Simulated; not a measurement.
**CeTe2 (UAs2 type): equation of state**

An exercise on one series of results from a longer session: the logs are not shown, and one member is left open.

Method: DFT PBE, scalar-relativistic, plane waves, PAW.

1 further run of the same task is left out (it didn't finish). Runs told in other sessions of the task aren't counted.

### Starting point

Symmetry: P4/nmm, No. 129, tetragonal system. The conventional cell has a = 4.537 Å, b = 4.537 Å, c = 8.908 Å, α = 90.00°, β = 90.00°, γ = 90.00°. Ce (site symmetry 4mm) has 9 Te at 3.27 to 3.32 Å in its first shell of neighbours. Te (site symmetry 4mm) has 5 Ce at 3.27 to 3.32 Å in its first shell of neighbours. Te (site symmetry -4m2) has 4 Te at 3.21 Å and 4 Ce at 3.29 Å in its first shell of neighbours.

As a file:

```cif
data_structure
_symmetry_space_group_name_H-M 'P 1'
_symmetry_Int_Tables_number 1
_cell_length_a 4.5367
_cell_length_b 4.5367
_cell_length_c 8.9079
_cell_angle_alpha 90.000
_cell_angle_beta 90.000
_cell_angle_gamma 90.000
_cell_volume 183.34
loop_
_atom_site_label
_atom_site_type_symbol
_atom_site_fract_x
_atom_site_fract_y
_atom_site_fract_z
_atom_site_occupancy
Ce1 Ce 0.50000 0.00000 0.26781 1
Ce2 Ce 0.00000 0.50000 0.73219 1
Te1 Te 0.50000 0.00000 0.63455 1
Te2 Te 0.00000 0.50000 0.36545 1
Te3 Te 0.00000 0.00000 0.00000 1
Te4 Te 0.50000 0.50000 0.00000 1
```

This cell comes from an earlier session at PBE: 30.557 Å³/atom at -0.02 GPa, on a 6×6×4 mesh.

Volume factors to run: 0.980, 1.020, 0.960, 1.040, 1.070, 1.100, 0.945.

Set-up of the first run:

input.yaml

```yaml
crystal:
  lattice:
    - [4.5062827187, 0.0, 0.0]
    - [0.0, 4.5062827187, 0.0]
    - [0.0, 0.0, 8.8480758646]
  atoms:
    - { symbol: Ce, position: [0.5, 0.0, 0.2678110575] }
    - { symbol: Ce, position: [0.0, 0.5, 0.7321889425] }
    - { symbol: Te, position: [0.5, 0.0, 0.6345535216] }
    - { symbol: Te, position: [0.0, 0.5, 0.3654464784] }
    - { symbol: Te, position: [0.0, 0.0, 0.0] }
    - { symbol: Te, position: [0.5, 0.5, 0.0] }
basis:
  ecutwfc: 420
  ecutrho_ratio: 4
kpoints:
  mp_grid: { grid: [6, 6, 4] }
hamiltonian:
  xc: pbe
scf:
  occupations: { method: gaussian, width: 0.05 }
output:
  forces: true
  stress: true
  eigenvalues: true
relax:
  f_tol: 0.01
  max_steps: 40
  cell: { stress_tol: 0.1, fix: [volume] }
```

Run with:

```bash
$ dft run input.yaml --threads 4 --pin off --max-ram 7168MiB --backend cpu --events-out ev --progress --plain --runs-dir out
```

Steps of the session up to this table: Scaling the volume by 0.980; Scaling the volume by 1.020; Volume × 0.960; Volume × 1.040; Scaling the volume by 1.070; Volume × 1.100; At 0.945 of the relaxed volume.

One table of the session follows, with a row left open; its other results are not shown here.

It belongs to the step «Energy and pressure against volume». 

```
volume (Å³/atom)  energy (meV/atom)  pressure (GPa)
          28.876              16.62            3.37
          29.335               8.49            2.35
          29.946               1.99            1.11
          30.557               0.00           -0.02
          31.168               2.10           -1.02
          31.779               7.88           -1.92
          32.696                  ?               ?
          33.613              43.65           -4.13
```

Estimate the missing values for volume (Å³/atom) = 32.696.

Worked estimate for «energy (meV/atom)». A straight line through the neighbours (31.779, 7.88) and (33.613, 43.65) gives 7.88 + (43.65 − 7.88) × (32.696 − 31.779) / (33.613 − 31.779) = 25.76; a parabola fitted to 3 rows on both sides gives 22.31.

**Answer.** energy (meV/atom): 22.62; pressure (GPa): -3.11. In «energy (meV/atom)» the line misses by +3.14 and the parabola by -0.31.

Wall time of the runs with 6 atoms in the input, where recorded: PBE fixed-volume relaxation (7 runs), 25 to 31 s each; PBE single point, 46 s. They ran on 4 threads of Arm Neoverse V1. Each time covers all that its run computed. The hosts were shared with other jobs. The program was a development build.
